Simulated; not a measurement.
## rocksalt-structured CoP

The computed numbers are results of PBE, scalar-relativistic (collinear spin) in a plane-wave PAW code at 420 eV, 12×12×12 k-mesh, Gaussian smearing of 0.05 eV. The datasets are the program's generated set soft_2.

```
CELL_PARAMETERS angstrom
0.00000 2.31001 2.31001
2.31001 0.00000 2.31001
2.31001 2.31001 0.00000
ATOMIC_POSITIONS crystal
Co 0.50000 0.50000 0.50000
P 0.00000 0.00000 0.00000
```

This is a trial structure; measured cells of the compound in the Crystallography Open Database are in space group Pnma.

Magnetic state: non-magnetic, site spin moments none.

The geometry was relaxed with PBE and stays fixed; the gap of the first row includes a band path, the others are on their meshes. A negative pressure means that the level wants a smaller cell.

| level | k-mesh | gap (eV) | P (GPa) | rough cost (core-min) |
| --- | --- | --- | --- | --- |
| PBE | 12×12×12 | metal | 0.0 | – |

Problem. One more run on this cell gave a gap of zero (metallic), a pressure of -11.3 GPa. Which level was it?
A. PBE with spin–orbit coupling, moments started along [001] (12×12×12)
B. LDA (12×12×12)
C. r²SCAN (12×12×12, 500 eV)
D. PBEsol (12×12×12)

Solution. B.

Problem. One more run on this cell gave a gap of zero (metallic), a pressure of -2.0 GPa. Which level was it?
A. LDA (12×12×12)
B. PBEsol (12×12×12)
C. r²SCAN (12×12×12, 500 eV)
D. PBE with spin–orbit coupling, moments started along [001] (12×12×12)

Solution. C.

The levels offered and not asked for:
```json
{"level": "PBE with spin–orbit coupling, moments started along [001]", "k-mesh": "12×12×12", "gap (eV)": "metal", "P (GPa)": "0.1", "rough cost (core-min)": "1.8"}
{"level": "PBEsol", "k-mesh": "12×12×12", "gap (eV)": "metal", "P (GPa)": "-6.9", "rough cost (core-min)": "–"}
```

**Reading the ladder.**

To first order a pressure P at this geometry moves the equilibrium volume by ΔV/V ≈ P/B0, with B0 = 175 GPa from PBE's equation of state: r²SCAN −2.03/175.1 = −1.2 %, about 12.2 Å³/atom; PBEsol −6.92/175.1 = −3.9 %, about 11.8 Å³/atom; LDA −11.32/175.1 = −6.5 %, about 11.5 Å³/atom (from 12.33). These are estimates, not relaxations, and those over 6 % overshoot where the cell shrinks, since it stiffens.

The pressures rise from LDA over PBEsol to PBE. The gradient terms favour an uneven density and so weaken the binding; PBEsol's are smaller than PBE's, and LDA has none.

Pressures are a third of the stress tensor's trace; costs are rough, on shared cores (Arm Neoverse V1).
